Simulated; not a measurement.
## Structure optimisation: vanadium, dhcp

The calculation used DFT, r2SCAN, plane waves (500 eV) with PAW, scalar-relativistic. The PAW files were generated under PBE, with cores re-solved for the functional.

k-point mesh 13×13×4, Fermi-Dirac smearing 0.05 eV, starting moments 1.00 ×4 μB. Cell and atoms relax.

Starting structure:

```yaml
crystal:
  lattice:
    - [2.6940739632, 0.0, 0.0]
    - [-1.3470369816, 2.3331364918, 0.0]
    - [0.0, 0.0, 8.7988455638]
  atoms:
    - { symbol: V, position: [0.0, 0.0, 0.0], spin: 1.0 }
    - { symbol: V, position: [0.0, 0.0, 0.5], spin: 1.0 }
    - { symbol: V, position: [0.3333333333, 0.6666666667, 0.25], spin: 1.0 }
    - { symbol: V, position: [0.6666666667, 0.3333333333, 0.75], spin: 1.0 }
hamiltonian:
  xc: r2scan
  pseudopotentials:
    kind: paw
    paw:
      V: "pseudopotentials/V.paw"
basis:
  ecutwfc: 500
  fft_grid_basis: typed
kpoints:
  mp_grid: { grid: [13, 13, 4], shift: [0, 0, 0] }
magnetization:
  spin_polarized: true
scf:
  occupations: { method: fermi_dirac, width: 0.05 }
relax:
  max_steps: 60
  f_tol: 0.01
  cell: {}
```

Task: The pressure at the start is -1.8 GPa. By how much does the volume change?

Result: From 13.83 to 13.67 Å³ per atom, -1.2 %. The final cell has a = 2.627 Å, c = 9.143 Å (c/a = 3.480).

Task: How much energy does the relaxation gain?

Result: 12.2 meV per atom.

Path of the relaxation (the plane waves are chosen anew near the end, which can shift the energy a little):

```csv
step,E − E(final) (meV/atom),V (Å³/atom),P (GPa),max force (eV/Å)
0,12.25,13.827,-1.83,0.000
1,4.93,13.645,0.52,0.000
2,0.87,13.635,0.27,0.000
3,0.02,13.675,-0.14,0.000
4,0.01,13.662,0.04,0.000
5,0.02,13.665,0.00,0.000
6,0.00,13.665,0.00,0.000
```

Task: Which magnetic state does it end in?

Result: non-magnetic.

A run of the r2SCAN relaxation behind this (4 atoms in its input) needed 1.8 min on 2 threads of Intel Xeon Platinum 8488C (Sapphire Rapids), with a peak memory of 0.68 GiB. The command was `dft run input.yaml --threads 2 --pin off --max-ram 6144MiB --backend cpu --events-out ev --progress --plain --runs-dir out`. The host was shared with other jobs. The program was a development build.
